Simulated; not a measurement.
What DFT gives for Sn₆P₂O₇

```
Sn P O
1.0
     6.97742   -0.09437    0.18464
    -0.08086    6.23070   -0.02944
     0.14661   -0.02728    5.61449
Sn P O
6 2 7
Direct
  0.24753 0.33148 0.98181
  0.25288 0.69620 0.47600
  0.74996 0.33241 0.98949
  0.72819 0.65872 0.45825
  0.48988 0.85053 0.98497
  0.04025 0.16782 0.48939
  0.01572 0.82511 0.00170
  0.48435 0.15773 0.49054
  0.20261 0.68313 0.89984
  0.29860 0.30229 0.38199
  0.79564 0.67838 0.90681
  0.69560 0.28367 0.40920
  0.00075 0.11385 0.88352
  0.50641 0.19243 0.79630
  0.00128 0.81203 0.32102
```

Single point with r2SCAN, no spin polarisation. Cutoff 500 eV, PAW datasets, 3×3×3 (shifted by 0, 0.5, 0 steps) k mesh, fermi-dirac filling (width 0.1 eV).

- Charges: Bader charges in e: Sn +0.62 to +1.20, P +1.92 to +2.18, O -1.47 to -1.22. In the mean P gives up most and O takes most.
- Formation energy: -0.43 eV an atom against the elements' usual phases (free molecules for gases, crystals otherwise, with no correction for O₂ or N₂), so it is bound against them; other compounds may still compete. Relaxing would lower it.
- Forces: The largest is on O10: 4.87 eV/Å, components (4.65, 0.09, 1.43). It makes 34° with the line to a nearest neighbour, P8 at 1.74 Å, pointing towards it.
- Electronic structure: It is a metal, with about 5.7 states/eV a cell as the mean within 0.25 eV of the Fermi level, mostly Sn p (51 %) and O p (18 %).
- Stress: The pressure is 12.1 GPa (compression positive), so with the atoms held at these fractions the cell would first expand; the forces are large, so a full relaxation may end otherwise. The principal stresses 10.4, 11.3, 14.6 GPa differ, so its shape would change too.

Origin: a cell with a point defect, so it need not be a known compound. Caveats: many states at the Fermi level without spin polarisation, so a magnetic state may lie lower; the k mesh is coarse if the cell is a metal; atoms or cell far from equilibrium.

The run behind this (15 atoms in its input) took 3.2 min (wall time) on 2 threads (processor not recorded). The program was a development build.
